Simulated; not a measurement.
Method: DFT PBE, scalar-relativistic, plane waves, PAW. Settings: cutoff 420 eV, Γ-centred meshes spaced at most about 0.3 Å⁻¹, and about 0.25 Å⁻¹ or finer for metals (2π included), Gaussian smearing. No spin polarisation.

All energies are static (0 K, no zero-point motion).

Problem. Which of these relaxed structures of ZnSe4 is the lowest in energy?
A.

Space group Cmmm (No. 65). a = 6.838 Å, b = 7.735 Å, c = 5.299 Å, α = 90.00°, β = 90.00°, γ = 90.00°
```json
{"atom": "Zn", "site": "2c", "symmetry": "mmm", "x": "0.5000", "y": "0.0000", "z": "0.5000"}
{"atom": "Se", "site": "8n", "symmetry": "m..", "x": "0.5000", "y": "0.7370", "z": "0.2163"}
```

B.

Space group P6_3/mmc (No. 194). a = 9.330 Å, b = 9.330 Å, c = 4.930 Å, α = 90.00°, β = 90.00°, γ = 120.00°
```tsv
atom	site	symmetry	x	y	z
Zn	2d	-6m2	0.3333	0.6667	0.7500
Se	6h	mm2	0.4826	0.5174	0.7500
Se	2b	-6m2	0.0000	0.0000	0.7500
```

C.

Space group I4/m (No. 87). a = 7.784 Å, b = 7.784 Å, c = 4.492 Å, α = 90.00°, β = 90.00°, γ = 90.00°
```csv
atom,site,symmetry,x,y,z
Zn,2a,4/m..,0.0000,0.0000,0.0000
Se,8h,m..,0.1821,0.2786,0.0000
```

D.

Space group P2_1/m (No. 11). a = 4.047 Å, b = 3.944 Å, c = 18.330 Å, α = 90.00°, β = 94.71°, γ = 90.00°
```csv
atom,site,symmetry,x,y,z
Zn,2e,m,0.7505,0.2500,0.0011
Se,2e,m,0.3567,0.2500,0.5202
Se,2e,m,0.2494,0.7500,0.6765
Se,2e,m,0.9574,0.2500,0.7144
Se,2e,m,0.7187,0.7500,0.9159
```

Solution. D. The next of these, C, lies 122 meV/atom higher. Counting Se atoms around Zn (those within 1.25 times the shortest such distance or 1.15 times the sum of covalent radii): D has Zn 4; C has Zn 4; A has Zn 4; B has Zn 3. D holds Se–Se chains (shortest 2.43 Å); C holds Se–Se chains (shortest 2.52 Å); A holds Se–Se pairs (shortest 2.29 Å); B holds Se–Se chains (shortest 2.46 Å). All come from invented guesses. The lowest form computed isn't among them: it has space group C2 (No. 5), 26.0 Å³/atom and lies 15 meV/atom below the best shown.

Weakly bound directions are ill-defined at this level, which has no dispersion term (P2_1/m, Cmmm), and this can change margins and order among such cells. Cells relaxed within their symmetry can be saddle points. Some types were kept out of the candidates beforehand, so the set may lack a known form.
